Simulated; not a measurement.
This is a relaxation of cell and atoms with the program on AlB3Sb4, ordered on the zincblende lattice (Pmm2) with 8 atoms a cell; the level of theory is r2SCAN. It starts from the PBE minimum.

```yaml
crystal:
  lattice:
    - [3.8655053758, 0.0, 0.0]
    - [0.0, 7.8421204782, 0.0]
    - [0.0, 0.0, 5.5382208346]
  atoms:
    - { symbol: B, position: [0.0, 0.7678959917, -0.0010247545] }
    - { symbol: Sb, position: [0.5, 0.7754876862, 0.2332130537] }
    - { symbol: B, position: [0.5, 0.0, 0.4948779557] }
    - { symbol: Sb, position: [0.0, 0.0, 0.7324582251] }
    - { symbol: B, position: [0.0, 0.2321040083, -0.0010247545] }
    - { symbol: Sb, position: [0.5, 0.2245123138, 0.2332130537] }
    - { symbol: Al, position: [0.5, 0.5, 0.4999006669] }
    - { symbol: Sb, position: [0.0, 0.5, 0.8083865539] }
kpoints:
  mp_grid: { grid: [6, 4, 4] }
hamiltonian:
  xc: r2scan
scf:
  occupations: { method: fermi_dirac, width: 0.02 }
relax:
  f_tol: 0.005
  cell: {}
```

The trajectory has 5 recorded frames, each with fractional positions and then forces in eV/Å along x, y and z. Some frames, the last among them, repeat a geometry solved again on a basis re-selected at its cell; pressure is positive in compression.

Step 1: energy 0.0 meV/atom from step 1, largest force component 0.179 eV/Å, pressure -1.16 GPa; a = 3.866 Å, b = 7.842 Å, c = 5.538 Å, α = 90.00°, β = 90.00°, γ = 90.00°
```
B  0.0000 0.7679 0.9990     0.000   0.013   0.018
Sb 0.5000 0.7755 0.2332     0.000  -0.042   0.054
B  0.5000 0.0000 0.4949     0.000   0.000  -0.037
Sb 0.0000 0.0000 0.7325     0.000   0.000  -0.006
B  0.0000 0.2321 0.9990     0.000  -0.013   0.018
Sb 0.5000 0.2245 0.2332     0.000   0.042   0.054
Al 0.5000 0.5000 0.4999     0.000   0.000   0.078
Sb 0.0000 0.5000 0.8084     0.000   0.000  -0.179
```

Step 2: energy -0.5 meV/atom from step 1, largest force component 0.224 eV/Å, pressure +0.72 GPa; a = 3.843 Å, b = 7.767 Å, c = 5.507 Å, α = 90.00°, β = 90.00°, γ = 90.00°
```
B  0.0000 0.7675 0.9996     0.000  -0.018  -0.038
Sb 0.5000 0.7740 0.2345     0.000   0.093  -0.098
B  0.5000 0.0000 0.4949     0.000   0.000   0.008
Sb 0.0000 0.0000 0.7322     0.000   0.000   0.077
B  0.0000 0.2325 0.9996     0.000   0.018  -0.038
Sb 0.5000 0.2260 0.2345     0.000  -0.093  -0.098
Al 0.5000 0.5000 0.5008     0.000   0.000  -0.038
Sb 0.0000 0.5000 0.8040     0.000   0.000   0.224
```

Step 3: energy -1.2 meV/atom from step 1, largest force component 0.036 eV/Å, pressure +0.04 GPa; a = 3.850 Å, b = 7.804 Å, c = 5.510 Å, α = 90.00°, β = 90.00°, γ = 90.00°
```
B  0.0000 0.7676 0.9990     0.000   0.007   0.010
Sb 0.5000 0.7750 0.2335     0.000  -0.003   0.024
B  0.5000 0.0000 0.4948     0.000   0.000  -0.001
Sb 0.0000 0.0000 0.7329     0.000   0.000  -0.036
B  0.0000 0.2324 0.9990     0.000  -0.007   0.010
Sb 0.5000 0.2250 0.2335     0.000   0.003   0.024
Al 0.5000 0.5000 0.5004     0.000   0.000  -0.001
Sb 0.0000 0.5000 0.8069     0.000   0.000  -0.028
```

Step 4: energy -1.2 meV/atom from step 1, largest force component 0.003 eV/Å, pressure 0.00 GPa; a = 3.851 Å, b = 7.799 Å, c = 5.515 Å, α = 90.00°, β = 90.00°, γ = 90.00°
```
B  0.0000 0.7678 0.9992     0.000   0.000   0.000
Sb 0.5000 0.7749 0.2336     0.000  -0.002  -0.001
B  0.5000 0.0000 0.4948     0.000   0.000   0.002
Sb 0.0000 0.0000 0.7325     0.000   0.000   0.001
B  0.0000 0.2322 0.9992     0.000   0.000   0.000
Sb 0.5000 0.2251 0.2336     0.000   0.002  -0.001
Al 0.5000 0.5000 0.5005     0.000   0.000   0.003
Sb 0.0000 0.5000 0.8066     0.000   0.000  -0.003
```

Step 5: energy -1.2 meV/atom from step 1, largest force component 0.003 eV/Å, pressure 0.00 GPa; a = 3.851 Å, b = 7.799 Å, c = 5.515 Å, α = 90.00°, β = 90.00°, γ = 90.00°
```
B  0.0000 0.7678 0.9992     0.000   0.000   0.000
Sb 0.5000 0.7749 0.2336     0.000  -0.002  -0.001
B  0.5000 0.0000 0.4948     0.000   0.000   0.002
Sb 0.0000 0.0000 0.7325     0.000   0.000   0.001
B  0.0000 0.2322 0.9992     0.000   0.000   0.000
Sb 0.5000 0.2251 0.2336     0.000   0.002  -0.001
Al 0.5000 0.5000 0.5005     0.000   0.000   0.003
Sb 0.0000 0.5000 0.8066     0.000   0.000  -0.003
```

In 4 steps the volume changed by -1.3 %; between the first SCF and the last, each on a basis chosen for its cell, the energy fell by 1.2 meV an atom. At the end: space group Pmm2 (No. 25), orthorhombic; a = 3.851 Å, b = 7.799 Å, c = 5.515 Å in the conventional setting, 20.71 Å³ an atom. B has 4 Sb at 2.32–2.34 Å; Sb has 3 B at 2.27–2.32 Å and 1 Al at 2.60 Å; B has 4 Sb at 2.27–2.33 Å; Sb has 4 B at 2.33 Å; Al has 4 Sb at 2.56–2.60 Å; Sb has 2 B at 2.34 Å and 2 Al at 2.56 Å.

Run as `dft run input.yaml --threads 4 --pin off --max-ram 6451MiB --backend cpu --events-out ev --progress --plain --runs-dir out`.

Q: It ran on 4 threads of Arm Neoverse V1, on a shared host, load about 0.6 per core. About how long did it take, and what peak of host memory did it reach?

A: About 57 s, with a peak of 0.88 GiB.

The cell comes from a prototype generator: it can be a known phase or a hypothetical one. Spin polarisation is off.
